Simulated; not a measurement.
# What internal relaxation does to the elastic constants of Ga2SbN

Level of theory: DFT PBEsol, scalar-relativistic, plane waves, PAW. Cutoff 420 eV, 12×12×6 k-points (Γ-centred), Fermi-Dirac smearing of 0.15 eV. No spin polarisation.

Equilibrium structure at this level:
```xyz
4
Lattice="3.1501 0.0000 0.0000 -1.5751 2.7281 0.0000 0.0000 0.0000 8.6258" Properties=species:S:1:pos:R:3 pbc="T T T"
Ga    0.0000    1.8187    1.2718
Ga    1.5751    0.9094    3.9239
Sb    1.5751    0.9094    6.6378
N     0.0000    1.8187    3.2617
```

The cell was built by swapping an element in a database structure (itself possibly hypothetical) and relaxing; it need not be the stable form of this composition. In a metal, frequencies and elastic constants depend on the k mesh and the smearing, soft modes and shear constants most. The crystal is built of layers and no dispersion correction was added, so the binding between them is poorly described, and with it their spacing and whatever depends on it.

Clamped-ion constants (GPa, Voigt order; atoms follow the strain homogeneously):
```
157.2  80.0  25.3 -16.2   0.0   0.0
 80.0 157.2  25.3  16.2   0.0   0.0
 25.3  25.3 205.1   0.0   0.0   0.0
-16.2  16.2   0.0  22.6   0.0   0.0
  0.0   0.0   0.0   0.0  22.6 -16.2
  0.0   0.0   0.0   0.0 -16.2  38.6
```

Question: What are the constants once the atoms relax in each strained cell?

Answer:
C11 = 133.2, C12 = 89.0, C13 = 12.6, C14 = 5.5, C22 = 133.2, C23 = 12.6, C24 = -5.5, C33 = 58.5, C44 = -14.1, C55 = -14.1, C56 = 5.5, C66 = 22.1 GPa; the others vanish.
The Voigt shear modulus goes from 42.7 to 12.8 GPa and the Voigt bulk modulus from 86.8 to 61.5 GPa. Relaxation subtracts ΛᵀK⁻¹Λ/V, with Λ the forces that a strain puts on the atoms and K the zone-centre force constants. At a stable cell this can only lower the diagonal constants, and it acts only for strains that share their symmetry with an optical mode; elsewhere, and where the coupling is weak, the constants hardly move.

Cost: 2 runs of about 34 core-minutes in all, on Intel Xeon Platinum 8259CL (Skylake/Cascade Lake) (shared hosts).